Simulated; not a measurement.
**ThSb (rocksalt): zero-pressure volume and bulk modulus with PBE + D4**

One table from this session's results is given with a row withheld; the runs are named, their logs left out.

Computed with an electronic-structure code (DFT PBE + D4, scalar-relativistic, plane waves, PAW, unless a step's input says otherwise).

2 further runs of the same task are left out: 1 for a known fault of the program, 1 that didn't finish.

## The system as given

It takes space group Fm-3m (No. 225, cubic). The conventional cell has a = 6.318 Å, b = 6.318 Å, c = 6.318 Å, α = 90.00°, β = 90.00°, γ = 90.00°. Th (site symmetry m-3m) is surrounded by 6 Sb at 3.16 Å. Sb (site symmetry m-3m) is surrounded by 6 Th at 3.16 Å.

Coordinates:

```cif
data_structure
_symmetry_space_group_name_H-M 'Fm-3m'
_symmetry_Int_Tables_number 225
_cell_length_a 6.3180
_cell_length_b 6.3180
_cell_length_c 6.3180
_cell_angle_alpha 90.000
_cell_angle_beta 90.000
_cell_angle_gamma 90.000
_cell_volume 252.20
loop_
_atom_site_label
_atom_site_type_symbol
_atom_site_symmetry_multiplicity
_atom_site_Wyckoff_symbol
_atom_site_fract_x
_atom_site_fract_y
_atom_site_fract_z
_atom_site_occupancy
Th1 Th 4 b 0.50000 0.00000 0.00000 1
Sb1 Sb 4 a 0.00000 0.00000 0.00000 1
```

An earlier run on this cell at PBE gave 2.12 GPa at 31.525 Å³/atom (6×6×6 mesh), metallic.

The first run:

Contents of input.yaml:

```yaml
crystal:
  lattice:
    - [0.0, 3.158998374, 3.158998374]
    - [3.158998374, 0.0, 3.158998374]
    - [3.158998374, 3.158998374, 0.0]
  atoms:
    - { symbol: Th, position: [0.5, 0.5, 0.5] }
    - { symbol: Sb, position: [0.0, 0.0, 0.0] }
basis:
  ecutwfc: 420
  ecutrho_ratio: 4
kpoints:
  mp_grid: { grid: [6, 6, 6] }
hamiltonian:
  xc: pbe
  dispersion: d4
scf:
  occupations: { method: gaussian, width: 0.05 }
output:
  forces: true
  stress: true
  eigenvalues: true
```

Command:

```sh
$ dft run input.yaml --threads 4 --pin off --max-ram 6144MiB --backend cpu --events-out ev --progress --plain --runs-dir out
```

Steps of the session up to this table: At the given cell; Stepping to 31.398 Å³/atom; Stepping to 31.304 Å³/atom; Volume × 0.98 of the new zero; Volume × 1.02 of the new zero; Volume × 0.96 of the new zero; Volume × 1.04 of the new zero.

One of the session's tables, all rows but one given; the rest of the session is left out.

It belongs to the step «Energy and pressure against volume». 

```
volume (Å³/atom)  energy (meV/atom)  pressure (GPa)
          30.051              14.55            3.86
          30.678                  ?               ?
          31.304               0.00            0.00
          31.930               3.26           -1.64
          32.556              12.58           -3.11
```

Q: Estimate the row for volume (Å³/atom) = 30.678 from the others.

Worked estimate for «energy (meV/atom)». A straight line through the neighbours (30.051, 14.55) and (31.304, 0.00) gives 14.55 + (0.00 − 14.55) × (30.678 − 30.051) / (31.304 − 30.051) = 7.27; a parabola fitted to 3 rows on both sides gives 3.76.

**Answer.** energy (meV/atom): 3.50; pressure (GPa): 1.83. In «energy (meV/atom)» the line misses by +3.77 and the parabola by +0.26.

Time and hardware: 8 of the runs behind this (inputs of 2 atoms) took 0.47 to 0.63 s of wall time each (median 0.52 s), on 4 threads of Arm Neoverse V2. Of these: PBE single point, 0.47 s. The hosts were shared with other jobs. The program was a development build.
